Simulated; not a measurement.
The calculation used DFT PBE, scalar-relativistic, plane waves, PAW. All cells share a 420 eV cutoff and Γ-centred k meshes spaced at most about 0.3 Å⁻¹ (about 0.25 or finer for metals, 2π included). No spin polarisation.

These are static total energies at zero pressure.

Two forms of Si4N were relaxed alike.

A.

Space group P-1 (No. 2). a = 2.788 Å, b = 2.788 Å, c = 22.532 Å, α = 90.67°, β = 90.21°, γ = 119.99°
| atom | site | symmetry | x | y | z |
| --- | --- | --- | --- | --- | --- |
| Si | 2i | 1 | 0.5061 | 0.0089 | 0.5554 |
| Si | 2i | 1 | 0.5166 | 0.0233 | 0.6645 |
| Si | 2i | 1 | 0.5391 | 0.0556 | 0.8819 |
| Si | 2i | 1 | 0.5283 | 0.0404 | 0.7754 |
| N | 2i | 1 | 0.8752 | 0.7262 | 0.9091 |

B.

Space group I4_1/a:1 (No. 88). a = 7.659 Å, b = 7.659 Å, c = 5.225 Å, α = 90.00°, β = 90.00°, γ = 90.00°
```tsv
atom	site	symmetry	x	y	z
Si	16f	1	0.9157	0.1869	0.7954
N	4a	-4..	0.0000	0.0000	0.0000
```

Problem. Which is lower in energy, and by how much?

Solution. A is lower, by 41 meV/atom. A has space group P-1 (No. 2), 15.2 Å³/atom and no gap on its mesh; B has space group I4_1/a (No. 88), 15.3 Å³/atom and no gap. Counting Si atoms around N (those within 1.25 times the shortest such distance or 1.15 times the sum of covalent radii, 1.27 where that leaves under three), A has N 3 and B has N 4. A holds Si–Si units of three or more atoms (shortest 2.40 Å); B holds Si–Si bonds in all directions (shortest 2.32 Å). Origin: A, invented, then shaken at random and relaxed again; B, invented.

Weakly bound directions are ill-defined at this level, which has no dispersion term (P-1), and this can change margins and order among such cells. Cells relaxed within their symmetry can be saddle points.
